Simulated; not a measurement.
# Notes on HfTaAs

```xyz
3
Lattice="1.9833 3.4351 0.0000 -1.9833 3.4351 0.0000 0.0000 0.0000 6.4317" Properties=species:S:1:pos:R:3 pbc="T T T"
As   -0.0002    2.2902    1.4536
Ta   -0.0002    2.2902    4.0584
Hf    0.0000    0.0000    0.0000
```

Method: PBE, no spin polarisation; PAW, plane waves to 420 eV, 10×10×5 Γ-centred mesh, gaussian occupations (width 0.0798 eV), atoms fixed.

What do density and ELF say about some of the short contacts?

As–Ta at 2.60 Å: least valence density 0.48 e/Å³ and ELF 0.55 there. As–Hf at 2.71 Å: least valence density 0.37 e/Å³ and ELF 0.36 there. Both are smooth PAW fields, read partly inside the augmentation spheres.

Which element gives electrons and which takes them?

Bader charges in e: Hf +1.20, Ta +0.07, As -1.27. In the mean Hf gives up most and As takes most.

Is the cell too large or too small?

The pressure is -13.1 GPa (compression positive), so with the atoms held at these fractions the cell would first shrink; the forces are large, so a full relaxation may end otherwise.

Metal or insulator?

It is a metal, with about 5 states/eV a cell as the mean within 0.25 eV of the Fermi level, mostly Ta d (60 %) and Hf d (29 %).

Origin: a known structure type with other elements, at an estimated volume, so it need not be a known compound. Caveats: many states at the Fermi level without spin polarisation, so a magnetic state may lie lower.

Timing: the run behind this (3 atoms in its input) took 63 s on one thread (processor not recorded). The program was a development build.
